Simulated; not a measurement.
Level: PBE, no spin polarisation; 420 eV; 4×3×2 (shifted by 0.5, 0, 0 steps) mesh; fermi-dirac occupations (width 0.0448 eV); the program, fixed geometry.

Computed maps in the lattice plane spanned by a (left to right, 6.18 Å, 19 points from zero) and c (bottom to top, 9.85 Å, 26 points from zero), 86° apart, at height 0.233 along b. The fields are smooth PAW ones with compensation charges, not the true ones near nuclei.

Valence density. Digits on a logarithmic scale: 0 up to 0.03 e/Å³, each further digit a factor of 1.6, 9 from 1.3 e/Å³ up:
```
8999642001368999977
9999864201469808987
8999864201368999977
6787764200246888765
3455543100024565543
2222221000012233222
3322100001222222223
6653200023444443345
8886310135667775568
9997520135789997789
6098630124689999789
9998520013579998679
8886410002456775567
5554200012456654334
2221000024567654211
0000000024688764200
0000000024688865200
0000000014577764200
1222210002355542100
3455431000122220001
4677653100000000002
5788864200000000013
5788764200000000013
4677653100001222113
4566542000124555433
6776532000257888755
```

ELF. Ten even steps from '0' (0.00) to '9' (0.95):
```
1001232000589877872
1000357200588624883
1001589600489877873
2224799600268999862
1124798300026888631
0001231000000122100
2210000003321000001
8875100069963211257
9998510199953222478
6788720189741012488
3278730057520001487
7799730013321002388
9998720000112211268
7887400002344321125
3543000036788763001
0000000158888886200
0000000168999887400
0000000037899987300
1455420004788875100
6788863000355541001
7899986200000000004
8889997400000000015
7888887400000000003
4788876200014553001
1245432000157887511
1122110000479998852
```

Question: The cell is GaHCl$_{2}$. Which atoms lie within 0.2 Å of this plane, and where (fractions of a and c)?

Answer: Ga at (0.67, 0.58), Ga at (0.07, 0.92), Cl at (0.03, 0.58), Cl at (0.75, 0.92). The whole cell:
```
Ga Cl H
1.0
     6.17644   -0.00235   -0.00191
     3.09048   -5.92897   -0.00113
     0.60786   -0.00052   -9.82689
Ga Cl H
4 8 4
Direct
  0.32620 0.74419 0.42053
  0.92623 0.73254 0.07824
  0.67088 0.26469 0.57824
  0.07432 0.25863 0.91945
  0.96471 0.78233 0.41827
  0.26103 0.77181 0.08225
  0.03334 0.23299 0.57926
  0.74736 0.22028 0.92287
  0.44550 0.63655 0.64348
  0.91294 0.63747 0.85650
  0.56736 0.36185 0.35741
  0.08145 0.36084 0.14029
  0.42071 0.87437 0.36959
  0.69886 0.88061 0.13106
  0.58129 0.11497 0.63287
  0.29663 0.12037 0.86592
```

Origin: a known structure type with other elements, at an estimated volume, so it need not be a known compound. Caveats: atoms or cell far from equilibrium.

The run behind this (16 atoms in its input) needed 46 s on one thread (processor not recorded). The program was a development build.
